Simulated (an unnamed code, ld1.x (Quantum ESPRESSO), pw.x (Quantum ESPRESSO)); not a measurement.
From atom to crystal: TM potential for sulfur

- Element: S (Z = 16)
- Generator: ld1.x (Quantum ESPRESSO) 7.5
- Type: norm-conserving Troullier–Martins (Kleinman–Bylander form)
- Functional: PBE
- Relativity: scalar-relativistic
- Frozen core: [Ne]
- Valence charge: 6
- Reference configuration: 3s2 3p2.5 (charge +1.5)
- Partial waves: 3s (bound): rc 1.35 bohr; 3p (bound): rc 1.35 bohr; 3d channel at 0.35 Ry: rc 1.40 bohr
- Local potential: the d channel
- Core correction: none

Atomic tests: cutoffs needed: 30 Ry and 70 Ry (the cutoffs (Ry, on a coarse ladder) from which the occupation-weighted sum of valence levels, in a spherical-Bessel basis at the reference potential, stays within 10 and 1 mRy of its value at 400 Ry); ghost test: no extra level below or beside the all-electron valence levels (s, p, d, f tested) (spherical-Bessel basis up to 400 Ry, 20 bohr box); largest excitation error: +283 meV (all-electron minus pseudo) for 3s2 3p0, out of 7 test configurations.

Crystal test: sc S in pw.x 7.5, no spin, 13³ k-points, Fermi–Dirac smearing 0.01 Ry, cutoffs 85/340 Ry. The reference is all-electron LAPW (unnamed code) with the same functional, mesh and smearing; V0 and B0 come from Birch–Murnaghan fits to the pressures at five volumes. Errors are pseudo minus all-electron; Δ is the rms difference of the E(V) curves that follow from these fits, minima aligned, over ±6 % about the mean V0. Mesh and smearing are coarse, so the numbers serve the comparison and aren't converged zero-temperature values; the lattice is a test structure that the element need not adopt.

```csv
V (Å³/atom),P all-electron (GPa),P pseudo (GPa)
16.550,3.92,3.08
16.985,1.46,0.68
17.421,-0.69,-1.42
17.857,-2.58,-3.26
18.292,-4.24,-4.87
```

All-electron: a0 = 2.585 Å (V0 = 17.27 Å³/atom), B0 = 83.6 GPa.

Pseudopotential: mean pressure error (GPa): -0.73; a0 (Å): 2.577; a0 error (%): -0.30; B0 error (%): +1.3; Δ (meV/atom): 2.8.

Question: At the middle volume, how do free energy and pressure move when the wave cutoff is lowered (ecutrho kept at four times it)?

Answer:

```json
{"cutoff (Ry)": "38", "shift of F (meV/atom)": "+103.8", "shift of P (GPa)": "-0.04"}
{"cutoff (Ry)": "51", "shift of F (meV/atom)": "+41.7", "shift of P (GPa)": "-1.22"}
{"cutoff (Ry)": "68", "shift of F (meV/atom)": "+1.8", "shift of P (GPa)": "-0.12"}
```

Input at the middle volume:

```
&control
  calculation='scf', prefix='x', pseudo_dir='./', outdir='./tmp', tstress=.true., disk_io='low'
/
&system
  ibrav=0, nat=1, ntyp=1, ecutwfc=85, ecutrho=340, nbnd=10,
  occupations='smearing', smearing='fd', degauss=0.01
/
&electrons
  conv_thr=1e-09, mixing_beta=0.4, electron_maxstep=70
/
ATOMIC_SPECIES
S 1.0 S.UPF
CELL_PARAMETERS angstrom
  2.59233442 0.00000000 0.00000000
  0.00000000 2.59233442 0.00000000
  0.00000000 0.00000000 2.59233442
ATOMIC_POSITIONS crystal
S 0.0000 0.0000 0.0000
K_POINTS automatic
13 13 13 0 0 0
```

```bash
pw.x < S.scf.in > S.scf.out
```

Lines of the output:

```
Message from routine setup:
     using ibrav=0 with symmetry is DISCOURAGED, use correct ibrav instead
     lattice parameter (alat)  =       4.8988  a.u.
     unit-cell volume          =     117.5627 (a.u.)^3
     number of electrons       =         6.00
     number of Kohn-Sham states=           10
     kinetic-energy cutoff     =      85.0000  Ry
     charge density cutoff     =     340.0000  Ry
     scf convergence threshold =      1.0E-09
     Exchange-correlation= PBE
     number of k points=    84  Fermi-Dirac smearing, width (Ry)=  0.0100
     iteration #  1     ecut=    85.00 Ry     beta= 0.40
     total energy              =     -20.42747856 Ry
     estimated scf accuracy    <       0.18614415 Ry
     iteration #  2     ecut=    85.00 Ry     beta= 0.40
     total energy              =     -20.41341701 Ry
     estimated scf accuracy    <       0.04020223 Ry
     iteration #  3     ecut=    85.00 Ry     beta= 0.40
     total energy              =     -20.41866024 Ry
     estimated scf accuracy    <       0.00009272 Ry
     iteration #  4     ecut=    85.00 Ry     beta= 0.40
     c_bands:  1 eigenvalues not converged
     c_bands:  1 eigenvalues not converged
     total energy              =     -20.41888937 Ry
     estimated scf accuracy    <       0.00002868 Ry
     iteration #  5     ecut=    85.00 Ry     beta= 0.40
     total energy              =     -20.41889402 Ry
     estimated scf accuracy    <       0.00000127 Ry
     iteration #  6     ecut=    85.00 Ry     beta= 0.40
     total energy              =     -20.41889520 Ry
     estimated scf accuracy    <       0.00000019 Ry
     iteration #  7     ecut=    85.00 Ry     beta= 0.40
     total energy              =     -20.41889535 Ry
     estimated scf accuracy    <       0.00000007 Ry
     iteration #  8     ecut=    85.00 Ry     beta= 0.40
     total energy              =     -20.41889542 Ry
     estimated scf accuracy    <          1.2E-09 Ry
     iteration #  9     ecut=    85.00 Ry     beta= 0.40
     the Fermi energy is     8.2051 ev
!    total energy              =     -20.41889542 Ry
     estimated scf accuracy    <          3.8E-10 Ry
     smearing contrib. (-TS)   =      -0.00220633 Ry
     The total energy is F=E-TS. E is the sum of the following terms:
     one-electron contribution =       3.39217783 Ry
     hartree contribution      =       1.47089209 Ry
     xc contribution           =      -4.42921072 Ry
     ewald contribution        =     -20.85054829 Ry
     convergence has been achieved in   9 iterations
          total   stress  (Ry/bohr**3)                   (kbar)     P=      -14.21
```

The run at the middle volume (84 k-points, 9 iterations) took about 23 s on one core of a shared host (Neoverse-N1, 64 threads, 498 GiB, load 13).
